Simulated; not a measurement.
MgO + ZnS → MgS + ZnO

MgS (Fm-3m), 4×4×4 mesh:

```
Mg S
1.0
     0.00000    2.60000    2.60000
     2.60000    0.00000    2.60000
     2.60000    2.60000    0.00000
Mg S
1 1
Direct
  0.00000 0.00000 0.00000
  0.50000 0.50000 0.50000
```

ZnO (F-43m), 4×4×4 mesh:

```
Zn O
1.0
     0.00000    2.29200    2.29200
     2.29200    0.00000    2.29200
     2.29200    2.29200    0.00000
Zn O
1 1
Direct
  0.00000 0.00000 0.00000
  0.25000 0.25000 0.25000
```

MgO (Fm-3m), 4×4×4 mesh:

```xyz
2
Lattice="0.0000 2.1055 2.1055 2.1055 0.0000 2.1055 2.1055 2.1055 0.0000" Properties=species:S:1:pos:R:3 pbc="T T T"
Mg    0.0000    0.0000    0.0000
O     2.1055    2.1055    2.1055
```

ZnS (F-43m), 4×4×4 mesh:

```
CELL_PARAMETERS angstrom
0.00000 2.70450 2.70450
2.70450 0.00000 2.70450
2.70450 2.70450 0.00000
ATOMIC_POSITIONS crystal
Zn 0.00000 0.00000 0.00000
S 0.25000 0.25000 0.25000
```

RPA total energy on PBE orbitals, hard PAW set made for 700 eV; wave cutoff 700 eV, correlation extrapolated to infinite response cutoff from cutoffs up to 280 eV, long-wavelength term: neglected.

PBE gives +1.29 eV.

Task: What does RPA give, and how does it split?

Result: +1.24 eV: exact exchange +1.32 eV and correlation -0.08 eV. The meshes are coarse, which can move each part by tenths of an eV, so these aren't converged reaction energies.

This ran on a trial build of the method.
